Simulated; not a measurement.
From three elastic constants to directional properties of SiC

These are results of DFT HSE06, scalar-relativistic, plane waves, PAW, not measurements. Plane waves to 420 eV; Γ-centred k mesh 8×8×8; fixed occupations. No spin polarisation.

The cell is fixed (symmetry leaves no force on the atoms) and stands under 0.1 GPa:
Space group F-43m (No. 216). a = 4.348 Å, b = 4.348 Å, c = 4.348 Å, α = 90.00°, β = 90.00°, γ = 90.00°
| atom | site | symmetry | x | y | z |
| --- | --- | --- | --- | --- | --- |
| C | 4a | -43m | 0.0000 | 0.0000 | 0.0000 |
| Si | 4d | -43m | 0.2500 | 0.2500 | 0.7500 |

The cell is the ideal cubic zincblende prototype.

With ions relaxed, on the cubic axes: C11 = 417.5, C12 = 141.0, C44 = 260.7 GPa. The density is 3.239 g/cm³.

Question: Is the crystal stable against strain, and how anisotropic is it?

Answer: Born's conditions hold: C11 + 2C12 = 699.5, C11 − C12 = 276.5 and C44 = 260.7 GPa are all positive. B = (C11 + 2C12)/3 = 233.2 GPa. The two shear moduli are C44 and C′ = (C11 − C12)/2 = 138.2 GPa, so Zener's ratio is A = C44/C′ = 1.89: the tetragonal shear C′ is the soft one, as in many fcc and bcc metals and zincblende crystals. The Cauchy pressure C12 − C44 is -119.7 GPa; it would vanish for pair forces between atoms on inversion centres at zero pressure, and a negative value is usual with directional bonding, though many-body forces give one in some ionic oxides too.

Question: Give the sound speeds along the three symmetry directions.

Answer: The Christoffel equation gives ρv² for each branch:
```tsv
direction	branch	ρv²	GPa	v (m/s)
[100]	L	C11	417.5	11353
[100]	T (×2)	C44	260.7	8971
[110]	L	(C11 + C12 + 2C44)/2	539.9	12911
[110]	T, u ∥ [001]	C44	260.7	8971
[110]	T, u ∥ [1-10]	(C11 − C12)/2	138.2	6533
[111]	L	(C11 + 2C12 + 4C44)/3	580.8	13390
[111]	T (×2)	(C11 − C12 + C44)/3	179.1	7435
```

In a piezoelectric crystal some branches stiffen further, which is left out.

Question: How does Young's modulus depend on direction?

Answer: Inverting gives S11 = 2.888, S12 = -0.729, S44 = 3.836 TPa⁻¹. Along a unit vector (l, m, n), 1/E = S11 − 2(S11 − S12 − S44/2)(l²m² + m²n² + n²l²), where the last bracket is 0, 1/4 and 1/3 for [100], [110] and [111]: E = 346, 491 and 570 GPa. With A > 1 the body diagonal is stiffest. For a film on (001), the biaxial modulus is C11 + C12 − 2C12²/C11 = 463 GPa and the normal strain is −2C12/C11 = -0.68 times the in-plane one.

Cost: 2 runs of about 39 core-minutes in all, on Intel Xeon 6975P-C (Granite Rapids) (shared hosts).

The elastic anisotropy of zincblende SiC follows from the orientation of its tetrahedral bonds. Young's modulus rises from 346 GPa along [100] to 570 GPa along [111], and the longitudinal sound speed increases in the same order. Every Si–C bond lies along a body diagonal, so a pull along [111] stretches one set of bonds directly, whereas a pull along [100] meets all bonds at the same oblique angle and can be accommodated largely by opening and closing bond angles.

The tetragonal shear leaves bond lengths unchanged to first order and therefore probes mainly the angular stiffness of the sp³ framework. The shear governed by C44 also changes bond lengths, although a relative shift of the two sublattices relieves part of that cost. That C′ still reaches 138.2 GPa suggests strong resistance to bond bending, as expected for short, largely covalent bonds to carbon.

The positive Born combinations establish stability against small homogeneous strains only, not against finite-wavelength phonons or transformation to a hexagonal polytype.
